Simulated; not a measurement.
# Is this Sn2SbBr structure a true minimum?

It was reached by relaxing an invented guess, and it needn't be the stable form of this composition.

Theory: DFT PBE, scalar-relativistic, plane waves, PAW. Plane waves to 420 eV, a k mesh through Γ of 12×12×12 on the computed 4-atom cell and Gaussian smearing (0.10 eV); no spin polarisation.

The cell below (4 atoms, space group R-3m (No. 166)) is relaxed within its symmetry.

```
Sn Sb Br
1.0
     2.25202    1.30020    7.37333
    -2.25202    1.30020    7.37333
     0.00000   -2.60041    7.37333
Sn Sb Br
2 1 1
Direct
  0.75870 0.75870 0.75870
  0.24130 0.24130 0.24130
  0.50000 0.50000 0.50000
  0.00000 0.00000 0.00000
```

For the test a repeat of it with 8 atoms (edges 4.50, 7.80, 7.82 Å) was strained at random (σ = 1.5 % a component), the atoms were moved at random (σ = 0.05 Å), and all was relaxed again on a coarse 6×4×6 mesh (in the run’s order of axes) with 0.20 eV smearing, with no symmetry imposed.

Spin–orbit coupling, which can matter for Sb, is left out.

Q: What happens?

A: It returns, within 1 meV/atom of the unmoved cell on that mesh and with the same symmetry when read at 0.1 Å (P1 at 0.01 Å, so small strains and shifts remain). So it is stable against the distortions that fit this cell and that this random move excites. Modes that don't fit the cell aren't tested.

Wall times, where recorded: PBE single point (8 atoms), 45 s; PBE cell relaxation (2 runs, 4 to 8 atoms), 4.3 to 11 min each. They ran on one thread of Arm Neoverse V1. Launch command: `dft run input.yaml --threads 1 --pin off --max-ram 2560MiB --backend cpu --events-out ev --progress --plain --runs-dir out`. This isn't a like-for-like benchmark. The hosts were shared with other jobs. The program was a development build.
